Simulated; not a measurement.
Single run: CeBi2ClO4

input.yaml:

```yaml
crystal:
  lattice:
    - [3.91743, 0.0, 0.0]
    - [0.0, 3.91743, 0.0]
    - [0.0, 0.0, 9.278497]
  atoms:
    - { symbol: Bi, position: [0.5, 0.5, 0.7285] }
    - { symbol: Bi, position: [0.5, 0.5, 0.2715] }
    - { symbol: O, position: [0.5, 0.0, 0.85] }
    - { symbol: O, position: [0.0, 0.5, 0.85] }
    - { symbol: O, position: [0.5, 0.0, 0.15] }
    - { symbol: O, position: [0.0, 0.5, 0.15] }
    - { symbol: Cl, position: [0.0, 0.0, 0.5] }
    - { symbol: Ce, position: [0.0, 0.0, 0.0] }
  symmetry: { tolerance: 0.0003 }
kpoints:
  mp_grid: { grid: [5, 5, 2], shift: [0, 0, 0] }
magnetization:
  spin_polarized: false
scf:
  occupations: { method: fermi_dirac, width: 0.0132 }
hamiltonian:
  pseudopotentials: { kind: paw }
  xc: pbe
basis:
  ecutwfc: 420
  ecutrho_ratio: 12
output:
  forces: true
  stress: true
  eigenvalues: true
```

The command:

```bash
dft run input.yaml --threads 1 --pin off --max-ram 2560MiB --backend cpu --events-out ev --progress --plain --runs-dir out
```

Origin of the cell: a known structure type with other elements, at an estimated volume, so it need not be a known compound.

Output (shortened):

```
band count auto-derived: 47 (N_el = 73.0; filled up to band 37; 45 by the electrons, moments and atoms)
Pseudopotentials: kind: paw
Pseudopotential: Bi, paw, valence charge 15, recommended cutoff 420 eV (normal), Bi.paw
Pseudopotential: O, paw, valence charge 6, recommended cutoff 420 eV (normal), O.paw
Pseudopotential: Cl, paw, valence charge 7, recommended cutoff 420 eV (normal), Cl.paw
Pseudopotential: Ce, paw, valence charge 12, recommended cutoff 420 eV (normal), Ce.paw
Functional definition: PBE
  exchange = pbe_x(kappa = kappa, mu = beta*pi^2/3)
  correlation = pbe_c(beta = beta)
Crystal: 8 atoms, lattice volume = 142.390 Å³
Basis set: ecut = 420 eV, 2807 PW (Γ), exchange–correlation on 96×96×216 points (8 copies of the dense FFT grid, shifted against one another)
Bands: 47, of which v1, the nominal top of the filled ones, is band 37 counted from 1 (36 counted from 0)
[… 11 lines left out …]
Initial density: superposition of atomic densities (neutral atoms: chi_scale 0, normalization atom), corrected by the library's trained network
Functional: x = pbe(κ = 0.804, μ = 0.219515), c = pbe(β = 0.066725)
SCF iter   1: F=—  HF=-34723.456378 eV  Δρ=6.25e-3  dr2=4.22e-2
SCF iter   2: F=—  HF=-34723.517973 eV  Δρ=1.74e-2  dr2=2.32e-1  defer=14
SCF iter   3: F=—  HF=-34723.463502 eV  Δρ=3.96e-3  dr2=1.25e-2  defer=15
SCF iter   4: F=—  HF=-34723.461310 eV  Δρ=1.46e-3  dr2=2.76e-3  defer=14
SCF iter   5: F=—  HF=-34723.461110 eV  Δρ=6.81e-4  dr2=1.07e-3  defer=14
SCF iter   6: F=—  HF=-34723.461113 eV  Δρ=3.86e-4  dr2=2.86e-4  defer=14
SCF iter   7: F=—  HF=-34723.461129 eV  Δρ=1.89e-4  dr2=7.48e-5  defer=14
SCF iter   8: F=—  HF=-34723.461098 eV  Δρ=6.91e-5  dr2=8.95e-6  defer=14
SCF iter   9: F=—  HF=-34723.461099 eV  Δρ=4.00e-5  dr2=2.89e-6  defer=14
SCF iter  10: F=—  HF=-34723.461099 eV  Δρ=7.98e-6  dr2=1.16e-7  defer=14
SCF iter  11: F=-34723.461099 eV  HF=-34723.461099 eV  Δρ=5.16e-6  dr2=5.36e-8
SCF 1 converged in 11 iterations: F = -34723.461099 eV  dr2 = 5.36e-8
SCF converged after 11 iterations
Free energy (F): -34723.461099 eV
Harris-Foulkes:  -34723.461099 eV  (|F-HF|=4.47e-8)
Internal energy: -34723.446766 eV  (E = F + TS)
E sigma→0 (E₀):  -34723.453932 eV
Entropy (-TS):   -0.014333 eV (-1.792 meV/atom)
Fermi energy:    11.593697 eV
--- Per-component energies (eV) ---
  E_band       = -219.710673
  E_kinetic    = 1844.785332
  E_local      = -5962.216439  (includes V_loc(G=0)·N_el)
  E_nonlocal   = 1299.819503
  E_hartree    = 2157.801008
  E_xc         = -934.228749
  E_vxc        = -1042.412847  (∫ρ·V_xc dr)
  E_paw        = -28094.142797  (= ΣΔE_a)
  E_vpaw       = -675.283709  (= ΣTr[D̂ρ^β])
  E_aug_tail   = 0.000041  (compensation charges beyond the density's cutoff)
  E_ewald      = -5035.264664
  E_smearing   = -0.014333  (= −TS)
  Σ components = -34723.461099   (vs F -34723.461099, Δ=0.00e0)
--- Forces (eV/Å), atoms counted from 1 ---
  atom   1  Bi     0.000000     0.000000    -0.376740
  atom   2  Bi     0.000000     0.000000     0.376740
  atom   3  O     -0.000000     0.000000    -0.450395
  atom   4  O     -0.000000     0.000000    -0.450395
  atom   5  O      0.000000     0.000000     0.450395
  atom   6  O      0.000000     0.000000     0.450395
  atom   7  Cl    -0.000000     0.000000     0.000000
  atom   8  Ce    -0.000000     0.000000     0.000000
  max |Σ_I F_I| component: 1.67e-16 eV/Å
--- Stress (GPa, compression-positive) ---
        5.042142       0.000000       0.000000
        0.000000       5.042142       0.000000
        0.000000       0.000000       1.698607
  P = ⅓ Tr σ = 3.9276 GPa (39.276 kbar)
```

Caveats: f shells without a U or exact exchange are poorly placed; no spin polarisation, so a magnetic state may lie lower; no spin-orbit coupling, though heavy elements are present; the k mesh is coarse if the cell is a metal.

Time: 4.3 s on 1 thread of Intel(R) Xeon(R) 6975P-C (Granite Rapids), on a shared host, peak memory 0.75 GiB, from the program's own first density.
